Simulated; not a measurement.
Input

```yaml
crystal:
  lattice:
    - [3.437038226, 0.0, 0.0]
    - [-1.718519113, 2.9765624175, 0.0]
    - [0.0, 0.0, 5.7000106271]
  atoms:
    - { symbol: Sb, position: [0.3333333333, 0.6666666667, 0.25] }
    - { symbol: Sb, position: [0.6666666667, 0.3333333333, 0.75] }
hamiltonian:
  xc: rpbe
  pseudopotentials:
    kind: paw
    paw:
      Sb: "pseudopotentials/Sb.paw"
basis:
  ecutwfc: 420
  fft_grid_basis: typed
kpoints:
  mp_grid: { grid: [12, 12, 7], shift: [0, 0, 0] }
magnetization:
  spin_polarized: false
scf:
  occupations: { method: fermi_dirac, width: 0.1 }
  lower_state_search: "off"
output:
  stress: true
  write_density: true
  write_potential: true
  elf: true
  volumetric_format: npy
```

and its output:

```
Engine: dft, aarch64-unknown-linux-gnu
Pseudopotentials: kind: paw
Pseudopotential: Sb, paw, valence charge 15, recommended cutoff 420 eV (normal) 
Functional definition: RPBE
  parameter kappa = 0.804
  parameter beta = 0.06672455060314922
  exchange = rpbe_x(kappa = kappa, mu = beta*pi^2/3)
  correlation = pbe_c(beta = beta)
Crystal: 2 atoms, lattice volume = 58.314 Å³
Basis set: ecut = 420 eV, 1123 PW (Γ)
Bands: 19, of which v1, the nominal top of the filled ones, is band 15 counted from 1 (14 counted from 0)
Symmetry: 24 space group operations
Space group: P63/mmc (ITA 194), of the structure as read, at distance tolerance 3.9e-5 Å
k-points: 76 of 1008
Non-local potential: Sb, projectors of the file, l = 0: 2, l = 1: 2, l = 2: 2, l = 3: 2
PAW form: soft (Blöchl's): semilocal exchange-correlation on the pseudo side does not see the compensation charge
PAW frozen core: Sb, regenerated for the run's functional, and the local potential with it (the file was generated under x = pbe(κ = 0.804, μ = 0.2195149727645171), c = pbe(β = 0.06672455060314922))
PAW one-centre angular grid: Sb, 590 points (default); XC on 64 Gauss nodes
Initial density: superposition of atomic densities (neutral atoms: chi_scale 0, normalization atom), corrected by the library's trained network
Initial wavefunctions: pseudopotential atomic-orbital guess
Functional: x = rpbe, c = pbe(β = 0.06672455060314922)
SCF iter   1: F=—  HF=-12985.768277 eV  |F-HF|=—  |Δ(HF+E_count)|=         —  Δρ=2.68e-3  dr2=2.02e-3  ethr=1.77e-3  ⟨swp⟩=5.7  Hψ=6944  notcnv=0
SCF iter   2: F=—  HF=-12985.766244 eV  |F-HF|=—  |Δ(HF+E_count)|=   2.03e-3  Δρ=1.28e-3  dr2=5.80e-4  ethr=6.72e-6  ⟨swp⟩=2.1  Hψ=3075  notcnv=0
SCF iter   3: F=—  HF=-12985.766421 eV  |F-HF|=—  |Δ(HF+E_count)|=   1.77e-4  Δρ=4.60e-4  dr2=9.70e-5  ethr=1.93e-6  ⟨swp⟩=1.4  Hψ=1606  notcnv=0
SCF iter   4: F=—  HF=-12985.766458 eV  |F-HF|=—  |Δ(HF+E_count)|=   3.71e-5  Δρ=8.99e-5  dr2=3.74e-6  ethr=3.23e-7  ⟨swp⟩=2.0  Hψ=1814  notcnv=0
iter 5 did not close the SCF: its close was put off for the readings that it lacked (scf_convergence_deferred on its scf_iter line)
SCF iter   5: F=-12985.766458 eV  HF=-12985.766458 eV  |F-HF|=2.95e-8  |Δ(HF+E_count)|=  8.84e-10  Δρ=1.02e-5  dr2=5.73e-8  ethr=1.25e-8  ⟨swp⟩=2.5  Hψ=2523  notcnv=0
SCF iter   6: F=-12985.766458 eV  HF=-12985.766458 eV  |F-HF|=9.20e-10  |Δ(HF+E_count)|=   3.98e-8  Δρ=2.59e-6  dr2=2.40e-9  ethr=1.91e-10  ⟨swp⟩=7.1  Hψ=9536  notcnv=0
SCF 1 converged in 6 iterations: F = -12985.766458 eV  dr2 = 2.40e-9
SCF converged after 6 iterations
Free energy (F): -12985.766458 eV
Harris-Foulkes:  -12985.766458 eV  (|F-HF|=9.20e-10)
Internal energy: -12985.717355 eV  (E = F + TS)
E sigma→0 (E₀):  -12985.741907 eV
Entropy (-TS):   -0.049104 eV (-24.552 meV/atom)
Fermi energy:    10.559211 eV
--- Per-component energies (eV) ---
  E_band       = -321.215852
  E_kinetic    = 409.869339
  E_local      = -2991.647203  (includes V_loc(G=0)·N_el)
  E_nonlocal   = 721.333240
  E_hartree    = 1356.976521
  E_xc         = -275.990140
  E_vxc        = -190.378798  (∫ρ·V_xc dr)
  E_paw        = -9166.078089  (= ΣΔE_a)
  E_vpaw       = -984.343591  (= ΣTr[D̂ρ^β])
  E_aug_tail   = -0.000003  (compensation charges beyond the density's cutoff)
  E_ewald      = -3040.161378
  E_core_change = -0.019642  (= ΣΔE_core)
  E_smearing   = -0.049104  (= −TS)
  E_closure    = -0.000000  (closes the sum)
  Σ components = -12985.766458   (vs F -12985.766458, Δ=0.00e0)
--- Stress (GPa, compression-positive) ---
       -1.929157       0.000000       0.000000
        0.000000      -1.929157       0.000000
        0.000000       0.000000      -1.533326
  P = ⅓ Tr σ = -1.7972 GPa (-17.972 kbar)
--- Band table (eV; the first three rows and the last of 76) ---
  k-point 0: bands = ["-18.8080", "-18.7985", "-18.7963", "-18.7963", "-18.7935", "-18.7935", "-18.7856", "-18.7856", "-18.7514", "-18.7514", "-1.7730", "1.4470", "5.1958", "13.9437", "13.9437", "15.1928", "15.3483", "15.3483", "18.1578"]
  k-point 1: bands = ["-18.8075", "-18.7989", "-18.7979", "-18.7979", "-18.7943", "-18.7943", "-18.7821", "-18.7821", "-18.7525", "-18.7525", "-1.6818", "1.0891", "5.7412", "14.0085", "14.0085", "14.2825", "15.2798", "15.2798", "18.2339"]
  k-point 2: bands = ["-18.8061", "-18.8002", "-18.7997", "-18.7997", "-18.7962", "-18.7962", "-18.7752", "-18.7752", "-18.7557", "-18.7557", "-1.4100", "0.3684", "7.0207", "12.4664", "14.1940", "14.1940", "15.0822", "15.0822", "18.4624"]
  k-point 75: bands = ["-18.8040", "-18.8040", "-18.7916", "-18.7780", "-18.7666", "-18.7664", "-18.7664", "-18.7647", "-18.7498", "-18.7498", "2.7428", "2.7428", "6.7399", "6.7399", "7.3361", "7.9243", "12.9643", "12.9643", "17.3858"]
```

Cost: the RPBE equation of state behind this (2 atoms in its input) took 2.9 s of wall time on 2 threads of Arm Neoverse V1. The host was shared, so the time is rough. The program was a development build.
